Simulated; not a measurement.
An added C started as a split pair with a Cu atom in chalcopyrite CuAlS2, 65 atoms, charge 0

All numbers come from an electronic-structure code (PAW, plane waves, no spin–orbit coupling) at the single k point (¼, ¼, ¼) without its symmetry partners. The atoms were relaxed with PBEsol in a fixed cell; other functionals are single points on those atoms unless said otherwise. The valence top and gap of the host come from the perfect supercell at Γ, which can miss a band edge that doesn't fold there, PBEsol gap 1.72 eV, HSE06 gap 3.09 eV.

Relaxed structure:

```
Cu Al S C
1.0
    10.50942   -0.00002   -0.00002
    -0.00002   10.50942   -0.00002
    -0.00002   -0.00002   10.46049
Cu Al S C
16 16 32 1
Direct
  0.99715 0.99768 0.99883
  0.00442 0.50496 0.99333
  0.49558 0.99805 0.00206
  0.49615 0.49991 0.99330
  0.99867 0.24754 0.24578
  0.99667 0.74757 0.25022
  0.50743 0.26659 0.24474
  0.50091 0.74364 0.24912
  0.24766 0.99777 0.74910
  0.24141 0.50447 0.75089
  0.75038 0.99528 0.74462
  0.74759 0.50251 0.74868
  0.24497 0.24312 0.49294
  0.24941 0.74574 0.49570
  0.76404 0.23094 0.52044
  0.74614 0.74375 0.49466
  0.99727 0.99522 0.49561
  0.99277 0.49848 0.49387
  0.49438 0.99807 0.49354
  0.47875 0.50216 0.52682
  0.25029 0.99862 0.24823
  0.24783 0.49576 0.24807
  0.74507 0.99843 0.24636
  0.75132 0.48845 0.22689
  0.24621 0.24579 0.99774
  0.24559 0.74909 0.99930
  0.74873 0.24582 0.99338
  0.74758 0.75124 0.99632
  0.00408 0.24293 0.75156
  0.99765 0.74865 0.74535
  0.49451 0.24694 0.74894
  0.49355 0.75787 0.75356
  0.12373 0.12002 0.12276
  0.12406 0.62393 0.12533
  0.62246 0.12382 0.12061
  0.62339 0.62398 0.11559
  0.12171 0.11870 0.62061
  0.11879 0.62301 0.61865
  0.61646 0.11735 0.62533
  0.61677 0.63292 0.63253
  0.36822 0.37395 0.11700
  0.37251 0.86977 0.12527
  0.88302 0.36836 0.10790
  0.87153 0.87346 0.12404
  0.37729 0.12749 0.36634
  0.37559 0.61645 0.37450
  0.87282 0.12201 0.37131
  0.86787 0.61743 0.36434
  0.12043 0.37283 0.37200
  0.12410 0.87309 0.37137
  0.66181 0.41204 0.46493
  0.62180 0.87312 0.37198
  0.12408 0.37105 0.87363
  0.12108 0.87194 0.87237
  0.62175 0.37148 0.87016
  0.62300 0.87819 0.87477
  0.35654 0.36538 0.63221
  0.37014 0.87445 0.62014
  0.88238 0.37334 0.63384
  0.87189 0.86953 0.61814
  0.37161 0.12111 0.87445
  0.36939 0.62708 0.87223
  0.87303 0.11949 0.86999
  0.87328 0.62646 0.87224
  0.62617 0.37844 0.31085
```

Chemical potentials μ are those of reference phases of the elements at zero temperature by the same functional (the usual solids, diamond for C, grey Sn, and the molecules H2, N2, O2, F2, Cl2, Br2 and S8).

| functional | E(defect) − E(host) − Σ nμ + q·E_VBM (eV) | monopole (eV) | alignment (eV) | formation energy at E_F = VBM (eV) | moment (μB) | wall time, shared host |
| --- | --- | --- | --- | --- | --- | --- |
| PBEsol | 4.92 | 0.00 | 0.00 | 4.92 | 0 (no spin) | 20 s on NVIDIA GB300 (relaxation) |
| HSE06 | 5.57 | 0.00 | 0.00 | 5.57 | 0 (no spin) | 40 s on NVIDIA GB300 |

HSE06 one-electron levels near the gap (the ten most localised at most), from the host's valence top:

```
level (eV)  spin  filling  atoms sharing it  element of the atom with most weight
     -0.29  both     2.00              33.3                                spread
     -0.23  both     2.00              35.4                                spread
     -0.12  both     2.00              41.4                                spread
      0.55  both     2.00               6.8                                     S
      2.24  both     0.00               4.3                                     C
```

All elements are taken at their own reference at once; growth conditions shift these energies, within the limits that competing phases set.

One k point and a cell of this size can leave errors of several tenths of an eV in such numbers.
